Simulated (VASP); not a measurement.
## Au2S under changes of volume

One of the cells (21.826 Å³/atom); the others are scaled copies at fixed shape and fractional positions:

```
CELL_PARAMETERS angstrom
3.66712 0.00000 0.00000
0.00000 3.66712 0.00000
0.00000 0.00000 4.86906
ATOMIC_POSITIONS crystal
S 0.00000 0.00000 0.50000
Au 0.00000 0.00000 0.00000
Au 0.50000 0.50000 0.50000
```

The cell was built by a generator and needn't be a form met in nature.

* Program: VASP 6.6.1
* Functional: PBE
* Potentials or basis: VASP PAW PBE potentials, release 64 (S, Au)
* Cutoff: 520 eV
* k mesh: 7 × 7 × 6
* Occupations: fermi-dirac, width 0.05 eV
* Spin: no spin polarisation

```csv
volume (Å³/atom),energy over the lowest point (meV/atom),pressure (GPa)
20.114,?,?
20.542,5.68,2.9
20.970,0.00,1.2
21.826,1.68,-1.8
22.254,8.04,-3.0
22.682,17.45,-4.1
```

**Question.** What does the run at 20.114 Å³/atom give?

**Answer.** Energy over the lowest point 16.20 meV/atom; pressure 4.8 GPa.

Worked out: A Birch-Murnaghan fit of order 3 (a polynomial in V^(-2/3)) to the other rows has its minimum at 21.30 Å³/atom with B0 = V·E''(V) = 76 GPa and B' = 5.4 at fixed shape and positions, which overstates the stiffness. It gives 16.53 meV/atom at 20.114 Å³/atom, against the run's 16.20, and -dE/dV = 5.1 GPa, against 4.8.

Energies are extrapolated to zero smearing.

Cost: 6 timed runs behind this (PBE equation of state; inputs of 3 atoms) took 44 to 55 s of wall time each (median 48 s), on one MPI rank of Intel Xeon Platinum 8259CL (Skylake/Cascade Lake). Launch command: `mpirun -np 1 vasp_std > vasp.out`. The hosts were shared with other jobs, which can slow a run.
